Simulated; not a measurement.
Computed with DFT PBE, scalar-relativistic, plane waves, PAW. Settings: cutoff 420 eV, Γ-centred meshes spaced at most about 0.3 Å⁻¹, and about 0.25 Å⁻¹ or finer for metals (2π included), Gaussian smearing. No spin polarisation.

All energies are static (0 K, no zero-point motion).

Task: Which of these relaxed structures of BeSi is the lowest in energy?
A.

Space group P6/mmm (No. 191). a = 2.483 Å, b = 2.483 Å, c = 4.874 Å, α = 90.00°, β = 90.00°, γ = 120.00°
```tsv
atom	site	symmetry	x	y	z
Be	1b	6/mmm	0.0000	0.0000	0.5000
Si	1a	6/mmm	0.0000	0.0000	0.0000
```

B.

Space group P4/mmm (No. 123). a = 2.548 Å, b = 2.548 Å, c = 3.434 Å, α = 90.00°, β = 90.00°, γ = 90.00°
```csv
atom,site,symmetry,x,y,z
Be,1d,4/mmm,0.5000,0.5000,0.5000
Si,1a,4/mmm,0.0000,0.0000,0.0000
```

C.

Space group R-3m:H (No. 166). a = 2.795 Å, b = 2.795 Å, c = 10.478 Å, α = 90.00°, β = 90.00°, γ = 120.00°
```json
{"atom": "Be", "site": "3a", "symmetry": "-3m", "x": "0.0000", "y": "0.0000", "z": "0.0000"}
{"atom": "Si", "site": "3b", "symmetry": "-3m", "x": "0.6667", "y": "0.3333", "z": "0.8333"}
```

D.

Space group Fm-3m (No. 225). a = 4.694 Å, b = 4.694 Å, c = 4.694 Å, α = 90.00°, β = 90.00°, γ = 90.00°
| atom | site | symmetry | x | y | z |
| --- | --- | --- | --- | --- | --- |
| Be | 4a | m-3m | 0.0000 | 0.0000 | 0.0000 |
| Si | 4b | m-3m | 0.5000 | 0.0000 | 0.0000 |

Result: C. The next of these, B, lies 18 meV/atom higher. Forms: C CuPt (L1_1) type, R-3m; B CuAu (L1_0) type, P4/mmm; D rock salt type, Fm-3m; A P6/mmm. Counting Si atoms around Be (those within 1.25 times the shortest such distance or 1.15 times the sum of covalent radii; the shortest distance is added where it exceeds 1.18 times the sum of covalent radii): C has Be 6; B has Be 8 from 2.5 Å; D has Be 6; A has Be 2. B holds Si–Si nets (shortest 2.55 Å); A holds Si–Si nets (shortest 2.48 Å) (bonds between like non-metal atoms; other contacts aren't counted). All come from invented guesses. Even the lowest of the cells shown lies +0.37 eV/atom against the elements.

For metals, differences of a few meV/atom aren't resolved. Cells relaxed within their symmetry can be saddle points. Some types were kept out of the candidates beforehand, so the set may lack a known form.
